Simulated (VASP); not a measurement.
Crystal: Mn.

```xyz
2
Lattice="1.6183 0.9343 3.0009 -1.6183 0.9343 3.0009 0.0000 -1.8686 3.0009" Properties=species:S:1:pos:R:3 pbc="T T T"
Mn    0.0000    0.0000    2.0485
Mn    0.0000    0.0000    6.9542
```

The cell was built by a generator and needn't be a form met in nature.

* Program: VASP 6.6.1
* Task: relaxation of cell and atoms
* Functional: PBE
* Potentials or basis: VASP PAW PBE potentials, release 64 (Mn_pv)
* Cutoff: 600 eV
* k mesh: 6 × 6 × 6
* Occupations: gaussian, width 0.1 eV
* Spin: no spin polarisation

At the start: pressure -12.1 GPa; volume 13.61 Å³/atom.

**Question.** How do energy, volume and symmetry change on relaxing?

**Answer.** Over 33 steps the energy falls by 918.3 meV/atom and the volume is 10.69 Å³/atom (-21.5 %); space group Fm-3m (No. 225, to 0.05 Å).

The path:
```tsv
step	energy change (eV)	largest force (eV/Å)	pressure (GPa)	volume (Å³)
1	0.0000	0.2780	-12.14	27.22
2	-0.0319	1.6883	18.02	23.35
3	-0.1023	0.9918	2.10	25.00
4	-0.1987	0.3996	2.25	24.31
5	-0.4332	0.5948	5.57	22.89
6	-0.1530	4.2570	59.75	19.97
7	-0.5810	0.1906	10.60	22.16
8	-0.5868	1.6581	26.09	21.14
9	-0.6165	0.9917	17.73	21.61
10	-0.6397	1.1257	18.21	21.57
11	-0.6921	1.5410	20.48	21.45
12	-0.7071	2.5843	29.98	21.17
13	-0.7230	2.0929	24.77	21.29
14	-0.7994	1.9849	21.06	21.49
15	-0.9858	1.6592	11.20	22.07
16	-1.1903	1.3061	-4.16	23.20
17	-1.2296	1.1483	-22.33	25.31
18	-1.2438	1.3978	-16.04	24.43
19	-1.3911	1.4594	-15.32	24.03
20	-1.6034	0.8001	-7.15	22.73
21	-1.6071	0.9824	-10.09	23.03
22	-1.6095	0.9495	-9.42	22.95
23	-1.6709	1.0650	-4.73	22.37
24	-1.7308	1.2412	8.32	21.13
25	-1.7768	0.9105	6.68	21.11
26	-1.8175	0.0681	5.26	21.05
27	-1.8193	0.2146	5.39	21.06
28	-1.8321	0.1839	0.13	21.42
29	-1.8329	0.1698	-1.54	21.54
30	-1.8349	0.1355	-0.76	21.48
31	-1.8355	0.1037	-0.03	21.42
32	-1.8361	0.0730	0.16	21.40
33	-1.8366	0.0185	0.49	21.38
```

Final structure:
```
Mn
1.0
     1.23477    0.71290    4.04733
    -1.23477    0.71290    4.04733
     0.00000   -1.42580    4.04733
Mn
2
Direct
  0.25012 0.25012 0.25012
  0.74988 0.74988 0.74988
```

Caveat: the k mesh is coarse (spacing up to 0.39 Å⁻¹), so the values aren't converged; the volume moved by over 15 % at a fixed basis, so the end points are rough; the run has no spin polarisation.

Time and hardware: the PBE cell relaxation behind this (2 atoms in its input) took 4.5 min of wall time on one MPI rank of Intel Xeon 6975P-C (Granite Rapids). Command: `mpirun -np 1 vasp_std > vasp.out`. The host was shared with other jobs.
